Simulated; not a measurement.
Theory: DFT PBE, scalar-relativistic, plane waves, PAW. All cells share a 420 eV cutoff and Γ-centred k meshes spaced at most about 0.3 Å⁻¹ (about 0.25 or finer for metals, 2π included). No spin polarisation.

All energies are static (0 K, no zero-point motion).

Two relaxed structures of B₂SbP₃:

1.

```xyz
6
Lattice="3.1600 0.0000 0.0000 -1.5800 2.7367 0.0000 0.0000 0.0000 10.0713" Properties=species:S:1:pos:R:3 pbc="T T T"
B     0.0000    1.8244    6.5938
B     1.5800    0.9122    3.4774
Sb    0.0000    0.0000    0.0000
P     0.0000    0.0000    5.0356
P     0.0000    1.8244    2.6854
P     1.5800    0.9122    7.3859
```

2.

```xyz
6
Lattice="4.3665 0.0000 0.0000 -2.1832 3.7815 0.0000 0.0000 0.0000 5.5844" Properties=species:S:1:pos:R:3 pbc="T T T"
B     0.0000    2.5210    3.2439
B     2.1832    1.2605    3.2439
Sb    0.0000    0.0000    2.5860
P     0.0000    2.5210    5.1992
P     2.1832    1.2605    5.1992
P     0.0000    0.0000    5.4876
```

**Question.** Which is lower in energy, and by how much?

**Answer.** Cell 1 is lower, by 0.52 eV/atom. Cell 1 has space group P-3m1 (No. 164), 14.5 Å³/atom and no gap on its mesh; cell 2 has space group P6mm (No. 183), 15.4 Å³/atom and no gap. The shortest distance is 1.99 Å (B–P) in cell 1 and 1.96 Å (B–P) in cell 2. The denser one is the lower, and pressure would at first widen the difference. Even the lower one lies +0.41 eV/atom against the reference forms of the elements (uncorrected), so neither is stable at this level. In cell 1, B is surrounded by 3 P at 1.99 Å and 3 P at 2.40 Å; Sb has 6 Sb at 3.16 Å and 6 P at 3.25 Å; P on a site of symmetry -3m is surrounded by 6 B at 2.40 Å; 1 more site not described. In cell 2, B has 1 P at 1.96 Å, 3 B at 2.52 Å and 3 Sb at 2.61 Å; Sb is surrounded by 6 B at 2.61 Å, 1 P at 2.68 Å and 1 P at 2.90 Å; P on a site of symmetry 3m is surrounded by 1 B at 1.96 Å and 6 P at 2.52–2.54 Å; 1 more site not described. Both come from invented guesses.

Spin–orbit coupling, which can matter for Sb, is left out. Cells relaxed within their symmetry can be saddle points.
